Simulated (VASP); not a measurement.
Ni5C2, a slab with vacuum:

```
CELL_PARAMETERS angstrom
2.49200 0.00000 0.00000
-1.24600 2.15814 0.00000
0.00000 0.00000 23.48600
ATOMIC_POSITIONS crystal
Ni 0.00000 0.00000 0.27676
Ni 0.33333 0.66667 0.36337
Ni 0.66667 0.33333 0.44997
Ni 0.00000 0.00000 0.53657
Ni 0.33333 0.66667 0.62318
C 0.33333 0.66667 0.72324
C 0.66667 0.33333 0.72324
```

The cell was built by a generator and needn't be a form met in nature.

Base run:

```yaml
Program: VASP 6.6.1
Functional: vdW-DF2
Potentials_or_basis: VASP PAW PBE potentials, release 64 (Ni, C)
Cutoff: 520 eV
k_mesh: 12 × 12 × 1
Occupations: fermi-dirac, width 0.05 eV
Spin: collinear spin, ferromagnetic start
Starting_moments: "[1.0, 1.0, 1.0, 1.0, 1.0, 0.0, 0.0] μB"
```

Its results: band gap on the k mesh none (metal or under the smearing width); net moment 2.98 μB per cell; site moments Ni +0.62, +0.64, +0.61, +0.56; C -0.01, +0.02 μB; largest force 0.384 eV/Å.

Question: The run is repeated on the same cell with these changes: functional from vdW-DF2 to vdW-DF. What comes out?

Answer: Band gap on the k mesh none (metal or under the smearing width); net moment 3.20 μB per cell; site moments Ni +0.67, +0.68, +0.65, +0.66, +0.60; C -0.01, +0.02 μB; largest force 0.203 eV/Å.

Caveats: the PAW data sets were made with another functional, which shifts forces and pressure a little.

Wall times with 7 atoms in the input: vdW-DF single point, 10 min; vdW-DF2 single point, 11 min. They ran on one MPI rank of Intel Xeon 6975P-C (Granite Rapids). Launch command: `mpirun -np 1 vasp_std > vasp.out`. The times give a sense of scale, and aren't a controlled comparison. The hosts were shared with other jobs.
